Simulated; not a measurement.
Computed with an electronic-structure code, DFT PBE, scalar-relativistic, plane waves, PAW. Several structures of IrRu2 were relaxed, and the powder pattern of one of them was computed from 10° to 70° in 2θ (λ = 1.5406 Å; lines under 1 % are left out).

Cu Kα1 powder pattern (kinematic, no thermal factors).
2θ (°) (relative intensity): 13.62 (15), 27.43 (5), 37.99 (25), 38.64 (8), 40.54 (2), 41.66 (25), 43.55 (100), 47.49 (2), 52.23 (2), 57.65 (14), 63.65 (3), 68.64 (17)

**Question.** Which structure gives it?
A. Space group Fd-3m (No. 227), cubic, a = 7.075 Å. Around Ru lie 6 Ru at 2.50 Å and 6 Ir at 2.93 Å; around Ir lie 12 Ru at 2.93 Å and 4 Ir at 3.06 Å.
B. Space group P6_3/mmc (No. 194), hexagonal, a = 2.732 Å, c = 12.997 Å. Ru is surrounded by 9 Ru at 2.63–2.73 Å and 3 Ir at 2.71 Å; Ir has 6 Ru at 2.71 Å and 6 Ir at 2.73 Å.
C. Space group P6/mmm (No. 191), hexagonal, a = 4.289 Å, c = 2.698 Å. Ru has 3 Ru at 2.48 Å, 2 Ru at 2.70 Å and 6 Ir at 2.82 Å; Ir has 2 Ir at 2.70 Å and 12 Ru at 2.82 Å.

**Answer.** B. Its strongest line, at 2θ = 43.55°, has d = λ/(2 sin θ) = 2.077 Å and is the (1 0 3) reflection of the conventional P6_3/mmc cell with a = 2.732 Å, c = 12.997 Å. The others have their strongest lines at 42.3° (A); 41.3° (C).

The cells needn't be stable.
